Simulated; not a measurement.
**How ZnS absorbs and reflects light**

Aim: the dielectric function of ZnS, and the optical constants that follow from it. The cell comes from an older database entry, whose edges can differ from later determinations, mostly by under a per cent.

Main program and level: unnamed code; DFT, PBE, plane-wave PAW, default files, scalar-relativistic, independent-particle optical response without local fields.

The database entry behind the starting cell differs from later determinations by our own check (about 0.1 % short), so it need not match the best structure at ambient conditions.

### Step 1. Starting point

The structure is cubic, space group F-43m (No. 216). The conventional cell has a = 5.404 Å, b = 5.404 Å, c = 5.404 Å, α = 90.00°, β = 90.00°, γ = 90.00°. Nearest to Zn lie 4 S at 2.34 Å. Nearest to S lie 4 Zn at 2.34 Å. Farther neighbours and most contacts between anions are not listed.

Structure file:

```cif
data_structure
_symmetry_space_group_name_H-M 'F-43m'
_symmetry_Int_Tables_number 216
_cell_length_a 5.4040
_cell_length_b 5.4040
_cell_length_c 5.4040
_cell_angle_alpha 90.000
_cell_angle_beta 90.000
_cell_angle_gamma 90.000
_cell_volume 157.81
loop_
_atom_site_label
_atom_site_type_symbol
_atom_site_symmetry_multiplicity
_atom_site_Wyckoff_symbol
_atom_site_fract_x
_atom_site_fract_y
_atom_site_fract_z
_atom_site_occupancy
Zn1 Zn 4 c 0.25000 0.25000 0.25000 1
S1 S 4 a 0.00000 0.00000 0.00000 1
```

### Step 2. Ground state and bands

The self-consistent density comes first; it also tells whether there is a gap, which decides the occupations and the need for a Drude term.

This step: DFT, PBE, plane-wave PAW, default files, scalar-relativistic, ground state.

input.yaml

```yaml
crystal:
  lattice:
    - [0.0, 2.702, 2.702]
    - [2.702, 0.0, 2.702]
    - [2.702, 2.702, 0.0]
  atoms:
    - { symbol: Zn, position: [0.75, 0.75, 0.75] }
    - { symbol: S, position: [0.0, 0.0, 0.0] }
kpoints:
  mp_grid: { grid: [7, 7, 7] }
  band_path:
    path:
      - [[0.0, 0.0, 0.0], [0.5, 0.0, 0.5], [0.5, 0.25, 0.75], [0.375, 0.375, 0.75], [0.0, 0.0, 0.0], [0.5, 0.5, 0.5], [0.625, 0.25, 0.625], [0.5, 0.25, 0.75], [0.5, 0.5, 0.5], [0.375, 0.375, 0.75]]
      - [[0.625, 0.25, 0.625], [0.5, 0.0, 0.5]]
    npoints: 6
scf:
  occupations: { method: fermi_dirac, width: 0.05 }
  n_extra_bands: 6
hamiltonian:
  xc: pbe
  pseudopotentials: { kind: paw }
output:
  forces: true
  stress: true
  populations: true
  write_bands: true
  write_density: true
  write_potential: true
  elf: true
  volumetric_format: npy
```

The run is started by

```console
dft run input.yaml --threads 4 --pin off --max-ram 8192MiB --backend cpu --events-out ev --progress --plain --runs-dir out
```

Numbers of over 12 decimals in the logs are rounded to 6 here.

The log of the run:

```text
scf.n_extra_bands = 6 over 9 filled bands (N_el = 18.0): the run solves 15 bands
Engine: dft, aarch64-unknown-linux-gnu
Pseudopotentials: kind: paw
Pseudopotential: Zn, paw, valence charge 12, recommended cutoff 420 eV (normal), Zn.paw
Pseudopotential: S, paw, valence charge 6, recommended cutoff 420 eV (normal), S.paw
Functional definition: PBE
  parameter kappa = 0.804
  parameter beta = 0.066725
  exchange = pbe_x(kappa = kappa, mu = beta*pi^2/3)
  correlation = pbe_c(beta = beta)
Crystal: 2 atoms, lattice volume = 39.454 Å³
Basis set: ecut = 420 eV, 749 PW (Γ), exchange–correlation on 54×54×54 points (8 copies of the dense FFT grid, shifted against one another)
Bands: 15, of which v1, the nominal top of the filled ones, is band 9 counted from 1 (8 counted from 0)
Symmetry: 24 space group operations
Space group: F-43m (ITA 216), of the structure as read, at distance tolerance 3.4e-5 Å
k-points: 20 of 343 (time reversal used)
Non-local potential: Zn, projectors of the file, l = 0: 2, l = 1: 2, l = 2: 3, l = 3: 1
Non-local potential: S, projectors of the file, l = 0: 2, l = 1: 2, l = 2: 2
PAW form: soft (Blöchl's): semilocal exchange-correlation on the pseudo side does not see the compensation charge
PAW one-centre angular grid: Zn, 590 points (default); XC on 64 Gauss nodes
PAW one-centre angular grid: S, 110 points (default); XC on 64 Gauss nodes
Initial density: superposition of atomic densities (neutral atoms: chi_scale 0, normalization atom), corrected by the library's trained network
Initial wavefunctions: pseudopotential atomic-orbital guess
Functional: x = pbe(κ = 0.804, μ = 0.219515), c = pbe(β = 0.066725)
SCF iter   1: F=—  HF=-4222.729051 eV  |F-HF|=—  |Δ(HF+E_count)|=         —  Δρ=5.69e-4  dr2=1.61e-4  ethr=1.77e-3  ⟨swp⟩=5.3  Hψ=1684  notcnv=0
preconditioner: auto → none  [insulator: Δε(μ)=2.102 eV  Ē_g=13.920 eV  σ=0.050 eV  W_gap=1.00  n_scr=14 (ndim 8)  ℏωp=25.1 eV  f_vac=0.026  D(μ)=0.00/eV (n_scr^D=0)  ε∞_Penn≈4.2]
SCF iter   2: F=—  HF=-4222.729260 eV  |F-HF|=—  |Δ(HF+E_count)|=   2.09e-4  Δρ=5.88e-4  dr2=6.36e-5  ethr=8.92e-7  ⟨swp⟩=2.5  Hψ=693  notcnv=0  defer=11
SCF iter   3: F=—  HF=-4222.729264 eV  |F-HF|=—  |Δ(HF+E_count)|=   4.40e-6  Δρ=1.47e-4  dr2=6.61e-6  ethr=3.53e-7  ⟨swp⟩=2.0  Hψ=399  notcnv=0  defer=11
SCF iter   4: F=—  HF=-4222.729276 eV  |F-HF|=—  |Δ(HF+E_count)|=   1.14e-5  Δρ=5.16e-5  dr2=3.31e-7  ethr=3.67e-8  ⟨swp⟩=2.0  Hψ=429  notcnv=0  defer=11
SCF iter   5: F=—  HF=-4222.729280 eV  |F-HF|=—  |Δ(HF+E_count)|=   4.12e-6  Δρ=2.29e-5  dr2=1.28e-7  ethr=1.84e-9  ⟨swp⟩=2.0  Hψ=449  notcnv=0  defer=11
SCF iter   6: F=-4222.729281 eV  HF=-4222.729280 eV  |F-HF|=1.99e-8  |Δ(HF+E_count)|=   6.67e-7  Δρ=3.93e-6  dr2=1.96e-9  ethr=5.56e-10  ⟨swp⟩=11.2  Hψ=2109  notcnv=0
SCF 1 converged in 6 iterations: F = -4222.729281 eV  dr2 = 1.96e-9
  greatest PAW one-centre occupation: 0.983 electrons in one spin orbital (limit 2), on the Zn atom at site 0 (counted from 0), in its partial waves of l = 2
NSCF: frozen V_eff on 62 k-points
SCF converged after 6 iterations
Free energy (F): -4222.729281 eV
Harris-Foulkes:  -4222.729280 eV  (|F-HF|=1.99e-8)
Internal energy: -4222.729281 eV  (E = F + TS)
E sigma→0 (E₀):  -4222.729281 eV
Fermi energy:    6.872825 eV
--- Per-component energies (eV) ---
  E_band       = 5.110582
  E_kinetic    = 238.370868
  E_local      = -2040.924760  (includes V_loc(G=0)·N_el)
  E_nonlocal   = 642.724801
  E_hartree    = 853.414334
  E_xc         = -234.430929
  E_vxc        = -139.593083  (∫ρ·V_xc dr)
  E_paw        = -2428.503939  (= ΣΔE_a)
  E_vpaw       = -402.294563  (= ΣTr[D̂ρ^β])
  E_aug_tail   = -0.000361  (compensation charges beyond the density's cutoff)
  E_ewald      = -1253.379294
  E_smearing   = -0.000000  (= −TS)
  E_closure    = -0.000000  (closes the sum)
  Σ components = -4222.729281   (vs F -4222.729281, Δ=0.00e0)
--- Forces (eV/Å), atoms counted from 1 ---
  atom   1  Zn     0.00000000    -0.00000000    -0.00000000
  atom   2  S     -0.00000000     0.00000000    -0.00000000
  max |Σ_I F_I| component: 3.70e-17 eV/Å
--- Stress (GPa, compression-positive) ---
        1.602204       0.000000       0.000000
       -0.000000       1.602204       0.000000
        0.000000       0.000000       1.602204
  P = ⅓ Tr σ = 1.6022 GPa (16.022 kbar)
--- Band table (eV; the first three rows and the last of 20) ---
  k-point 0: bands = [... 5 lower, -0.0477, 5.7875, 5.7875, 5.7875, 7.8966, 12.1565, 12.1565, 12.1565, ... 2 higher]
  k-point 1: bands = [... 5 lower, -0.0496, 4.4329, 5.5997, 5.5997, 8.8514, 12.0834, 12.4715, 12.4715, ... 2 higher]
  k-point 2: bands = [... 5 lower, -0.0426, 2.4863, 5.2256, 5.2256, 9.2601, 12.8102, 12.8102, 13.0754, ... 2 higher]
  k-point 19: bands = [... 5 lower, 0.3156, 1.1926, 2.7459, 3.6312, 10.8807, 11.9859, 13.7353, 14.6872, ... 2 higher]
--- Löwdin populations: 2 sites ---
  site symbol       q [e]
     0     Zn     10.7216
     1      S      7.0824
  spilling = 0.010889 (of n_electrons = 18.000000)
```

It took 1.1 s on 4 threads of Arm Neoverse V1, shared host; peak memory 0.31 GiB.

The column dr2 measures how far the density is from self-consistency, as an energy; F and HF (Harris–Foulkes) agree once it is small.

Numbers from this step:

```
free energy                  : -4222.7293 eV
Fermi energy                 : 6.873 eV
gap by band count            : 2.109 eV
electrons                    : 18
symmetry operations          : 24
pressure                     : 1.602 GPa
gap on the k-mesh            : 2.109 eV
volume                       : 39.45 Å³
gap on the path              : 2.109 eV
least direct gap on the path : 2.109 eV
```

There is a gap, 2.11 eV on the path, so no carriers' term is needed. The cell is left with a pressure of 1.6 GPa, as it stands unrelaxed at this level.

The electronic bands at the labelled points (eV, zero at the Fermi level; v1 is the highest filled band, c1 the lowest empty one):

| point | v4 | v3 | v2 | v1 | c1 | c2 | c3 | c4 |
| --- | --- | --- | --- | --- | --- | --- | --- | --- |
| Γ | -6.92 | -1.08 | -1.08 | -1.08 | 1.02 | 5.28 | 5.28 | 5.28 |
| halfway | -6.88 | -3.65 | -2.32 | -2.32 | 3.39 | 3.48 | 7.42 | 7.42 |
| X | -6.70 | -5.64 | -3.31 | -3.31 | 2.32 | 2.98 | 9.87 | 10.85 |
| halfway | -6.61 | -5.66 | -3.58 | -3.56 | 3.19 | 3.76 | 8.56 | 8.80 |
| W | -6.52 | -5.67 | -3.83 | -3.80 | 4.60 | 4.94 | 6.77 | 7.11 |
| halfway | -6.55 | -5.69 | -4.09 | -3.27 | 3.72 | 4.89 | 7.37 | 7.91 |
| K | -6.57 | -5.71 | -4.19 | -2.89 | 3.04 | 4.87 | 8.26 | 8.64 |
| halfway | -6.89 | -4.18 | -2.78 | -1.58 | 3.38 | 5.34 | 5.95 | 6.20 |
| Γ | -6.92 | -1.08 | -1.08 | -1.08 | 1.02 | 5.28 | 5.28 | 5.28 |
| halfway | -6.92 | -3.92 | -1.55 | -1.55 | 2.38 | 5.83 | 5.90 | 5.90 |
| L | -6.72 | -6.38 | -1.95 | -1.95 | 2.22 | 5.81 | 5.81 | 7.78 |
| halfway | -6.67 | -6.05 | -3.23 | -2.33 | 3.33 | 5.14 | 6.80 | 7.58 |
| U | -6.57 | -5.71 | -4.19 | -2.89 | 3.04 | 4.87 | 8.26 | 8.64 |
| halfway | -6.55 | -5.69 | -4.09 | -3.27 | 3.72 | 4.89 | 7.37 | 7.91 |
| W | -6.52 | -5.67 | -3.83 | -3.80 | 4.60 | 4.94 | 6.77 | 7.11 |
| halfway | -6.65 | -5.97 | -3.43 | -2.54 | 3.77 | 4.86 | 6.73 | 7.92 |
| L | -6.72 | -6.38 | -1.95 | -1.95 | 2.22 | 5.81 | 5.81 | 7.78 |
| halfway | -6.67 | -6.05 | -3.23 | -2.33 | 3.33 | 5.14 | 6.80 | 7.58 |
| K | -6.57 | -5.71 | -4.19 | -2.89 | 3.04 | 4.87 | 8.26 | 8.64 |
| jump to U | -6.57 | -5.71 | -4.19 | -2.89 | 3.04 | 4.87 | 8.26 | 8.64 |
| halfway | -6.65 | -5.65 | -3.68 | -3.20 | 2.63 | 3.50 | 9.18 | 9.93 |
| X | -6.70 | -5.64 | -3.31 | -3.31 | 2.32 | 2.98 | 9.87 | 10.85 |

ELF in the ac plane of a cell with a along [110], b along [-110] and c along [001] of the cube at fractional y = 0.000, with atoms of Zn and S within 0.2 Å of it. It is the smooth field of the valence electrons, not physical close to the nuclei.

Ten even steps from '0' (0.00) to '9' (0.86), each cell a mean:
```
379721279735884115884
898510158989863003789
875200025888741001478
532000002454310000134
100000000011000000001
000000000000000000000
000011100000001111000
001111110000011111100
001211121000111111110
221100011222221001222
752100013576420000246
996200026999831001489
799421259978972113798
179721379613994125993
```

Electrostatic potential energy in the ac plane of a cell with a along [110], b along [-110] and c along [001] of the cube at fractional y = 0.000, with atoms of Zn and S within 0.2 Å of it. With pseudopotentials it is smooth inside the atoms' cores, unlike the true potential.

Ten even steps from '0' (-33 eV) to '9' (11 eV), each cell a mean:
```
116999995010389999820
248999998423699999963
889999999888999999998
999999999999999999999
999999999999999999999
999999999999999999999
999999999999999999999
999988899999998888999
999743479999985335899
998400148999962002799
998300038999861001689
678520258766873113786
027865686201587557841
205899985021279999721
```

### Step 3. Spectrum

The spectrum is a sum over vertical transitions between filled and empty bands at the fixed density, so many empty bands are needed.

This step: DFT, PBE, plane-wave PAW, default files, scalar-relativistic, independent-particle optical response without local fields.

input.yaml, the sections that differ from step 2:

```yaml
kpoints:
  mp_grid: { grid: [7, 7, 7] }
scf:
  occupations: { method: fixed }
output:
  optics:
    e_range: [0, 22]
    de: 0.05
    sigma: 0.2
    nscf_kmesh: { grid: [12, 12, 12] }
    bands: { spectra_wanted_up_to: 22 }
# crystal, hamiltonian: as in step 2
```

The log of the run:

```text
[...]
Crystal: 2 atoms, lattice volume = 39.454 Å³
Basis set: ecut = 420 eV, 749 PW (Γ)
Bands: 13, of which v1, the nominal top of the filled ones, is band 9 counted from 1 (8 counted from 0)
Symmetry: 24 space group operations
[...]
k-points: 20 of 343 (time reversal used)
[...]
SCF iter   1: F=—  HF=-4222.729199 eV  |F-HF|=—  |Δ(HF+E_count)|=         —  Δρ=5.74e-4  dr2=1.66e-4  ethr=1.77e-3  ⟨swp⟩=4.8  Hψ=1387  notcnv=0  defer=36
[...]
SCF iter   8: F=-4222.729307 eV  HF=-4222.729307 eV  |F-HF|=0.00e0  |Δ(HF+E_count)|=  7.28e-12  Δρ=1.07e-7  dr2=3.64e-12  ethr=1.00e-12  ⟨swp⟩=4.5  Hψ=1068  notcnv=0
SCF 1 converged in 8 iterations: F = -4222.729307 eV  dr2 = 3.64e-12
[...]
NSCF: frozen V_eff on 72 k-points
[...]
output.optics: what the bands over the 33 summed would add to eps1, eps2 and the energy-loss function is held between a lower and an upper bound (7 Lanczos steps). eps1, eps2 and their loss function (loss_summed_bands) are given on every row as the summed bands alone make them. Along an axis, on a row where the two bounds hold the loss function to about 1 % of the greater of itself and 0.5 % of |1/eps|, its cell (loss_completed) is given, with the completed eps1 and eps2 that it is formed of (a cell that is left empty reads nan in the table and null in the record). The two bounds hold it so along every axis on all 441 rows up to 22.000 eV. [rest of the remark cut]
SCF converged after 8 iterations
Free energy (F): -4222.729307 eV
[...]
Internal energy: -4222.729307 eV  (E = F + TS)
E sigma→0 (E₀):  -4222.729307 eV
Fermi energy:    5.787483 eV
[...]
--- Band table (eV; the first three rows and the last of 20) ---
  k-point 0: bands = [... 5 lower, -0.0477, 5.7875, 5.7875, 5.7875, 7.8965, 12.1565, 12.1565, 12.1565]
  k-point 1: bands = [... 5 lower, -0.0496, 4.4329, 5.5997, 5.5997, 8.8514, 12.0833, 12.4715, 12.4715]
  k-point 2: bands = [... 5 lower, -0.0426, 2.4863, 5.2256, 5.2256, 9.2600, 12.8102, 12.8102, 13.0754]
  k-point 19: bands = [... 5 lower, 0.3156, 1.1926, 2.7459, 3.6312, 10.8807, 11.9858, 13.7353, 14.6872]
```

It took 9 s on 4 threads; peak memory 0.57 GiB; 33 s of CPU time.

Numbers from this step:

```
electronic dielectric constant ε∞, mean over x, y and z (by symmetry where fewer were run)                                                          : 6.307
absorption onset, first axis (α over 10⁴ cm⁻¹, or the direct gap if that lies higher)                                                               : 2.128 eV
main peak of Im epsilon, first axis                                                                                                                 : 5.951 eV
centre of weight of the strongest loss peak in the window                                                                                           : 17.97 eV
photocurrent from vertical transitions in a film 500 nm thick on a perfect mirror (two passes), AM1.5G, no front reflection, all carriers collected : 11.36 mA/cm²
least direct gap on the mesh                                                                                                                        : 2.109 eV
bands summed                                                                                                                                        : 33
spectra valid up to                                                                                                                                 : 33.93 eV
program's estimate of the k-sum error in Im epsilon                                                                                                 : 0.04 %
electrons in the f-sum                                                                                                                              : 9.235
```

The Im ε, any direction has structure finer than the step of the table below, so its rows give means over 1 eV, whole bins alone (the curve runs from 0 to 22 eV). Peaks (eV: height): 6.0: 18.0, 7.5: 9.53.

The Im ε, any direction by photon energy; means over each step:

| photon energy (eV) | Im ε, any direction |
| --- | --- |
| 1 | 0 |
| 2 | 0.240 |
| 3 | 1.24 |
| 4 | 3.97 |
| 5 | 5.64 |
| 6 | 13.0 |
| 7 | 7.88 |
| 8 | 7.37 |
| 9 | 3.83 |
| 10 | 2.61 |
| 11 | 2.10 |
| 12 | 1.55 |
| 13 | 1.13 |
| 14 | 0.854 |
| 15 | 0.553 |
| 16 | 0.457 |
| 17 | 0.439 |
| 18 | 0.390 |
| 19 | 0.430 |
| 20 | 0.331 |
| 21 | 0.287 |

The Re ε, any direction by photon energy:

| photon energy (eV) | Re ε, any direction |
| --- | --- |
| 0 | 6.31 |
| 1 | 6.50 |
| 2 | 7.42 |
| 3 | 8.20 |
| 4 | 10.7 |
| 5 | 7.87 |
| 6 | 3.59 |
| 7 | 0.784 |
| 8 | -2.96 |
| 9 | -2.74 |
| 10 | -1.37 |
| 11 | -1.74 |
| 12 | -1.02 |
| 13 | -0.862 |
| 14 | -0.757 |
| 15 | -0.360 |
| 16 | -0.116 |
| 17 | 0.0457 |
| 18 | 0.154 |
| 19 | 0.320 |
| 20 | 0.241 |
| 21 | 0.306 |
| 22 | 0.408 |

Table of reflectivity at normal incidence, any direction by photon energy; read off at these points:

| photon energy (eV) | reflectivity at normal incidence, any direction (%) |
| --- | --- |
| 0.00 | 18.5 |
| 0.50 | 18.7 |
| 1.00 | 19.1 |
| 1.50 | 19.8 |
| 2.00 | 21.4 |
| 2.50 | 22.7 |
| 3.00 | 23.6 |
| 3.50 | 25.5 |
| 4.00 | 29.9 |
| 4.50 | 29.8 |
| 5.00 | 28.2 |
| 5.50 | 33.7 |
| 6.00 | 48.7 |
| 6.10 | 49.1 |
| 6.50 | 44.4 |
| 7.00 | 33.0 |
| 7.50 | 41.8 |
| 8.00 | 47.9 |
| 8.35 | 49.1 |
| 8.50 | 48.9 |
| 9.00 | 48.5 |
| 9.50 | 47.0 |
| 10.00 | 38.4 |
| 10.50 | 38.6 |
| 11.00 | 45.8 |
| 11.10 | 46.0 |
| 11.50 | 41.5 |
| 12.00 | 37.4 |
| 12.50 | 41.7 |
| 12.65 | 42.3 |
| 13.00 | 39.9 |
| 13.50 | 36.8 |
| 14.00 | 41.5 |
| 14.30 | 44.3 |
| 14.50 | 42.9 |
| 15.00 | 36.6 |
| 15.50 | 32.5 |
| 16.00 | 28.0 |
| 16.50 | 21.2 |
| 17.00 | 18.6 |
| 17.50 | 16.1 |
| 18.00 | 13.8 |
| 18.50 | 10.7 |
| 19.00 | 8.08 |
| 19.50 | 12.1 |
| 20.00 | 10.6 |
| 20.50 | 7.46 |
| 21.00 | 8.20 |
| 21.50 | 6.31 |
| 22.00 | 5.19 |

Refractive index n and extinction k against photon energy:

| photon energy (eV) | n | k |
| --- | --- | --- |
| 0 | 2.51 | 0 |
| 1 | 2.55 | 0 |
| 2 | 2.72 | 0.0153 |
| 3 | 2.87 | 0.214 |
| 4 | 3.31 | 0.549 |
| 5 | 2.95 | 0.915 |
| 6 | 3.29 | 2.69 |
| 7 | 1.93 | 1.71 |
| 8 | 1.59 | 2.35 |
| 9 | 0.988 | 1.93 |
| 10 | 0.852 | 1.45 |
| 11 | 0.683 | 1.49 |
| 12 | 0.657 | 1.20 |
| 13 | 0.512 | 1.06 |
| 14 | 0.446 | 0.978 |
| 15 | 0.384 | 0.712 |
| 16 | 0.407 | 0.531 |
| 17 | 0.498 | 0.450 |
| 18 | 0.544 | 0.376 |
| 19 | 0.664 | 0.347 |
| 20 | 0.559 | 0.267 |
| 21 | 0.602 | 0.238 |
| 22 | 0.662 | 0.176 |

Values under 1 per cm are given as 1. Absorption coefficient, any direction against photon energy:

| photon energy (eV) | absorption coefficient, any direction (1/cm) |
| --- | --- |
| 0.000 | 1 |
| 0.500 | 1 |
| 1.000 | 1 |
| 1.500 | 1 |
| 2.000 | 3102 |
| 2.500 | 37394 |
| 3.000 | 64926 |
| 3.500 | 1.0e5 |
| 4.000 | 2.2e5 |
| 4.500 | 4.7e5 |
| 5.000 | 4.6e5 |
| 5.500 | 5.2e5 |
| 6.000 | 1.6e6 |
| 6.500 | 1.5e6 |
| 7.000 | 1.2e6 |
| 7.500 | 1.7e6 |
| 8.000 | 1.9e6 |
| 8.500 | 1.8e6 |
| 9.000 | 1.8e6 |
| 9.500 | 1.6e6 |
| 10.000 | 1.5e6 |
| 10.500 | 1.6e6 |
| 11.000 | 1.7e6 |
| 11.500 | 1.5e6 |
| 12.000 | 1.5e6 |
| 12.500 | 1.5e6 |
| 13.000 | 1.4e6 |
| 13.500 | 1.4e6 |
| 14.000 | 1.4e6 |
| 14.500 | 1.2e6 |
| 15.000 | 1.1e6 |
| 15.500 | 1.0e6 |
| 16.000 | 8.6e5 |
| 16.500 | 8.0e5 |
| 17.000 | 7.8e5 |
| 17.500 | 7.0e5 |
| 18.000 | 6.9e5 |
| 18.500 | 5.6e5 |
| 19.000 | 6.7e5 |
| 19.500 | 7.6e5 |
| 20.000 | 5.4e5 |
| 20.500 | 5.3e5 |
| 21.000 | 5.1e5 |
| 21.500 | 4.1e5 |
| 22.000 | 3.9e5 |

From ε follow the optical constants at some laser and lamp lines:

| wavelength (nm) | n | k | R (%) | 1/α |
| --- | --- | --- | --- | --- |
| 1550 | 2.54 | 0.000 | 18.9 | over 1 mm |
| 800 | 2.61 | 0.000 | 19.9 | over 1 mm |
| 532 | 2.80 | 0.110 | 22.5 | 385 nm |
| 450 | 2.83 | 0.184 | 23.0 | 195 nm |
| 405 | 2.88 | 0.221 | 23.8 | 146 nm |
| 308 | 3.33 | 0.585 | 30.2 | 42 nm |
| 193 | 2.13 | 2.406 | 45.3 | 6.4 nm |

Rows near the edge hang on the gap, which this functional as a rule makes too small, and phonon-assisted absorption is left out.

Through 1 µm of it, D65 light comes out orange (x = 0.589, y = 0.396; 16 % transmitted). A larger true gap would move the edge to shorter wavelengths and change the colour.

The f-sum over the summed bands holds 9.2 of the cell's 18 electrons outside the frozen cores, 2 of which lie in bands more than 12 eV below the Fermi level, whose transitions come at higher energies. Up to 22 eV the strength has a mean oscillator energy of 7.2 eV, close to the main peak.

(Continued in part 2 of 2.)

[Logs are printed without paths, hosts, clocks, repeated set-up lines and the standing remarks that a program may print on its own settings, such as how far it seeks lower states.]

[Hosts, paths, dates, database ids (printed as entryN), source tags and the programs' standing remarks are cut or masked in the printed files.]
